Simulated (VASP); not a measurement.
A run of VASP 6.6.1:

File INCAR:

```
SYSTEM = HoTe
PREC     = Accurate       ! precision mode
ENCUT    = 520            ! plane-wave cutoff, eV
EDIFF    = 1E-7           ! SCF threshold, eV
ISMEAR   = 0              ! smearing method
SIGMA    = 0.05           ! smearing width, eV
LREAL    = .False.        ! projectors in reciprocal space
LASPH    = .True.         ! aspherical terms in the spheres
NELM     = 120            ! most SCF steps
ALGO     = Normal         ! electronic algorithm
ISIF     = 2              ! what is computed and relaxed
LWAVE    = .False.        ! write WAVECAR
LCHARG   = .False.        ! write CHGCAR
ISPIN    = 2              ! spin polarisation
MAGMOM   = 4 0            ! initial moments
LORBIT   = 11             ! projections on sites
LMAXMIX  = 6              ! l up to which the mixer works
LDAU     = .True.         ! DFT+U
LDAUTYPE = 2            
LDAUL    = 3 -1           ! shell
LDAUU    = 3 0            ! U, eV
LDAUJ    = 0 0          
LDAUPRINT= 1            
METAGGA  = R2SCAN         ! meta-GGA
LMIXTAU  = .True.
```

The input KPOINTS:

```
regular mesh
0
Gamma
  5 5 5
  0 0 0
```

The input POSCAR:

```
HoTe
1.0
    0.0000000000      3.0359996100      3.0359996100
    3.0359996100      0.0000000000      3.0359996100
    3.0359996100      3.0359996100      0.0000000000
Ho Te
1 1
Direct
    0.5000000000      0.5000000000      0.5000000000
    0.0000000000      0.0000000000      0.0000000000
```

Potentials or basis: VASP PAW PBE potentials, release 64 (Ho, Te).

Launch:

```bash
$ cat potpaw_PBE.64/Ho/POTCAR potpaw_PBE.64/Te/POTCAR > POTCAR
$ mpirun -np 1 vasp_std > vasp.out
```

Hardware: 1 thread of Intel(R) Xeon(R) 6975P-C (Granite Rapids), with other jobs on the host.

**Question.** How long does it take, and how much memory?

**Answer.** Run time: 62 s on 1 thread of Intel(R) Xeon(R) 6975P-C (Granite Rapids), on a shared host, peak memory 0.24 GiB. Counts: scf iterations 26, k points 10.
